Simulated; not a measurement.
Runs of the program on CrN. It takes space group F-43m (No. 216, cubic). The conventional cell has a = 4.753 Å, b = 4.753 Å, c = 4.753 Å, α = 90.00°, β = 90.00°, γ = 90.00°. Cr (site symmetry -43m) has 4 N at 2.06 Å as nearest neighbours. Around N (site symmetry -43m) lie 4 Cr at 2.06 Å. The cell comes from a database or a generator and needn't be the stable form of this composition.

```tsv
level	U	hubbard projectors	double counting	gap on the mesh (eV)	pressure (GPa)	moment (μB)	relaxed volume (Å³/atom)
LDA+U	Cr d U = 6 eV	ortho-atomic (the default)	fll (the default)	none	0.0	3.00	11.64
LDA	-	-	-	none	0.0	1.09	(b)
LDA+U	Cr d U = 8 eV	ortho-atomic (the default)	fll (the default)	none	0.0	3.00	(a)
LDA+U	Cr d U = 1 eV	ortho-atomic (the default)	fll (the default)	none	0.0	1.91	10.02
LDA+U	Cr d U = 5 eV	ortho-atomic (the default)	fll (the default)	none	0.0	3.00	11.44
```

Alike in all rows: task relaxation of cell and atoms; potentials or basis built-in PAW; spin collinear, ferromagnetic start; cell relaxed; k mesh 10 × 10 × 10; cutoff (eV) 420; smearing fermi-dirac 0.05 eV.

**Question.** Fill in the values left out.

**Answer.** (a) 12.14; (b) 9.67.

Caveats: the plane-wave basis is chosen anew once the cell has moved, so the energies of steps on either side of that aren't comparable; a cell with one magnetic atom can't hold antiferromagnetic order, which such compounds often take; the PAW data sets come from PBE, with cores solved anew for the run's functional, which leaves a small shift of forces and pressure; the magnetic or orbital state may not be the lowest (some runs); the volume moved by over 15 % (some runs); the electronic state changed during the relaxation (some runs).

A gap of «none» marks a metal or a gap under the smearing width.

Wall times with 2 atoms in the input: LDA cell relaxation, 22 s; LDA+U cell relaxation (4 runs), 26 to 34 s each. They ran on 2 threads of Intel Xeon Platinum 8488C (Sapphire Rapids). Launch command: `dft run input.yaml --threads 2 --pin off --max-ram 5632MiB --backend cpu --events-out ev --progress --plain --runs-dir out`. This isn't a like-for-like benchmark. The hosts were shared, so the times are rough. The program was a development build.
